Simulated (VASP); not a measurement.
# VASP 6.6.1 run: SnGe

INCAR

```
IBRION = 2
NELM = 120
NSW = 40
EDIFFG = -5E-3
LREAL = .FALSE.
ISMEAR = -1
EDIFF = 0.001
ISIF = 3
PREC = Accurate
LWAVE = .FALSE.
GGA = PE
LASPH = .TRUE.
ENCUT = 600
LCHARG = .FALSE.
NBANDS = 21
SIGMA = 0.02
PSTRESS = -30
```

KPOINTS

```
KPOINTS created by Atomic Simulation Environment
0
Gamma
6 6 6
0 0 0
```

POSCAR

```
Sn Ge
 1.0000000000000000
     0.0000000000000000    2.9854782420000001    2.9854782420000001
     2.9854782420000001    0.0000000000000000    2.9854782420000001
     2.9854782420000001    2.9854782420000001    0.0000000000000000
 Sn  Ge
   1   1
Cartesian
  0.0000000000000000  0.0000000000000000  0.0000000000000000
  1.4927391210000001  1.4927391210000001  1.4927391210000001
```

The recommended PBE PAW datasets give the neutral cell 28 valence electrons.

Command

```
mpirun -np 1 vasp_std
```

OSZICAR

```
N       E                     dE             d eps       ncg     rms          rms(c)
DAV:   1     0.214431498037E+03    0.21443E+03   -0.15656E+04   730   0.314E+03
DAV:   2     0.245440119585E+02   -0.18989E+03   -0.18457E+03   677   0.599E+02
DAV:   3    -0.692692208374E+01   -0.31471E+02   -0.31234E+02   772   0.161E+02
DAV:   4    -0.823764136336E+01   -0.13107E+01   -0.13097E+01   772   0.360E+01
DAV:   5    -0.827233923386E+01   -0.34698E-01   -0.34696E-01   910   0.598E+00    0.362E+00
DAV:   6    -0.816246555707E+01    0.10987E+00   -0.10852E-01   954   0.394E+00    0.210E+00
DAV:   7    -0.812729989488E+01    0.35166E-01   -0.89494E-02   822   0.263E+00    0.344E-01
DAV:   8    -0.812860820977E+01   -0.13083E-02   -0.12277E-02   825   0.173E+00    0.980E-02
DAV:   9    -0.812920318121E+01   -0.59497E-03   -0.11610E-03   634   0.360E-01
   1 F= -.91257149E+01 E0= -.91255318E+01  d E =-.912571E+01
...
DAV:   2    -0.821971609507E+01    0.50679E-02   -0.76065E-03   861   0.144E+00    0.215E-01
DAV:   3    -0.821835201691E+01    0.13641E-02   -0.31264E-03   757   0.826E-01    0.475E-02
DAV:   4    -0.821827223961E+01    0.79777E-04   -0.18940E-04   361   0.219E-01
   8 F= -.94386487E+01 E0= -.94382350E+01  d E =-.312934E+00
       N       E                     dE             d eps       ncg     rms          rms(c)
DAV:   1    -0.823034469404E+01   -0.11993E-01   -0.11039E-01   797   0.534E+00    0.446E-01
DAV:   2    -0.822532048122E+01    0.50242E-02   -0.75272E-03   861   0.143E+00    0.215E-01
DAV:   3    -0.822396701463E+01    0.13535E-02   -0.30925E-03   734   0.823E-01    0.473E-02
DAV:   4    -0.822388808745E+01    0.78927E-04   -0.18797E-04   351   0.218E-01
   9 F= -.94386159E+01 E0= -.94382444E+01  d E =0.327910E-04
```

From OUTCAR

```
k-points           NKPTS =     16   k-points in BZ     NKDIM =     16   number of bands    NBANDS=     21

   NELECT =      28.0000    total number of electrons

   dimension x,y,z NGX =    36 NGY =   36 NGZ =   36
   dimension x,y,z NGXF=    72 NGYF=   72 NGZF=   72

  energy-cutoff  :      600.00
  volume of cell :       64.87
      direct lattice vectors                 reciprocal lattice vectors
     0.000000000  3.189182983  3.189182983    -0.156779966  0.156779966  0.156779966
     3.189182983 -0.000000000  3.189182983     0.156779966 -0.156779966  0.156779966
     3.189182983  3.189182983  0.000000000     0.156779966  0.156779966 -0.156779966

 k-points in reciprocal lattice and weights: KPOINTS created by Atomic Simulation Env
   0.00000000  0.00000000  0.00000000       0.005
   0.16666667  0.00000000  0.00000000       0.037
   0.33333333  0.00000000  0.00000000       0.037
   0.50000000  0.00000000  0.00000000       0.019
   0.16666667  0.16666667  0.00000000       0.028
   0.33333333  0.16666667  0.00000000       0.111
   0.50000000  0.16666667  0.00000000       0.111
  -0.33333333  0.16666667  0.00000000       0.111
   ...

 E-fermi :   3.8549

 k-point     1 :       0.0000    0.0000    0.0000
  band No.  band energies     occupation
      1     -20.3437      2.00000
      2     -20.3437      2.00000
      3     -20.3437      2.00000
      4     -20.3321      2.00000
      5     -20.3321      2.00000
      6     -17.3014      2.00000
      7     -17.3014      2.00000
      8     -17.3014      2.00000
      9     -17.2756      2.00000
     10     -17.2756      2.00000
     11      -6.5763      2.00000
     12       2.5534      2.00000
     13       4.1549      0.00000
     14       4.1549      0.00000
     15       4.1549      0.00000
     16       6.4639      0.00000
     17       6.4639      0.00000
     18       6.4639      0.00000
     19       9.6476      0.00000
     20      12.4575      0.00000
     21      12.4575      0.00000

 k-point     2 :       0.1667    0.0000    0.0000
  band No.  band energies     occupation
      1     -20.3438      2.00000
      2     -20.3437      2.00000
      3     -20.3436      2.00000
      4     -20.3317      2.00000
      5     -20.3317      2.00000
      6     -17.3021      2.00000
      7     -17.2994      2.00000
      8     -17.2994      2.00000
      9     -17.2758      2.00000
     10     -17.2758      2.00000
     11      -6.3227      2.00000
     12       0.9311      2.00000
     13       3.7714      1.96973
     14       3.7714      1.96973
     15       4.4015      0.00000
     16       6.9797      0.00000
     17       6.9797      0.00000
     18       7.3562      0.00000
     19      10.7786      0.00000
     20      11.5314      0.00000
     21      11.5314      0.00000

 ...

  Total       -1.2237548     -1.2237548     -1.2237548      0.0000000      0.0000000      0.0000000
  in kB      -30.2229371    -30.2229371    -30.2229371      0.0000000      0.0000000      0.0000000
  external PRESSURE =      -0.2229371 kB  Pullay stress =     -30.0000000 kB

 POSITION                                       TOTAL-FORCE (eV/Angst)
 -----------------------------------------------------------------------------------
      3.18918      6.37837      3.18918        -0.000000      0.000000     -0.000000
      1.59459      1.59459      1.59459         0.000000     -0.000000      0.000000
 -----------------------------------------------------------------------------------
    total drift:                               -0.000001     -0.000001     -0.000001

  FREE ENERGIE OF THE ION-ELECTRON SYSTEM (eV)
  ---------------------------------------------------
  free  energy   TOTEN  =        -8.2238880875 eV

  energy  without entropy=       -8.2231449666  energy(sigma->0) =       -8.22351653
```

| ionic step | ΔH (meV/atom) | volume (Å³) | largest force (eV/Å) | pressure (GPa) | electronic steps |
| --- | --- | --- | --- | --- | --- |
| 1 | 0.0 | 53.22 | 0.000 | 6.87 | 9 |
| 2 | -154.3 | 66.87 | 0.000 | -6.41 | 6 |
| 3 | -155.0 | 63.67 | 0.000 | -2.04 | 5 |
| 4 | -156.1 | 64.34 | 0.000 | -2.55 | 4 |
| 5 | -156.5 | 64.87 | 0.000 | -2.72 | 4 |
| 6 | -156.1 | 65.86 | 0.000 | -3.17 | 4 |
| 7 | -156.4 | 65.48 | 0.000 | -3.22 | 4 |
| 8 | -156.5 | 65.18 | 0.000 | -3.16 | 4 |
| 9 | -156.5 | 64.87 | 0.000 | -3.02 | 4 |

It converged. Results: relaxed cell vector lengths 4.510, 4.510, 4.510 Å; relaxed cell volume 64.87 Å³.

 The volume moved far on the plane waves of the start cell, so a restart from CONTCAR is due.

On sound settings the PBE relaxation ends at 60.13 Å³.

The run took about 38 s on one core of a shared host (Intel Xeon 6975P-C) and held 0.23 GiB at most.
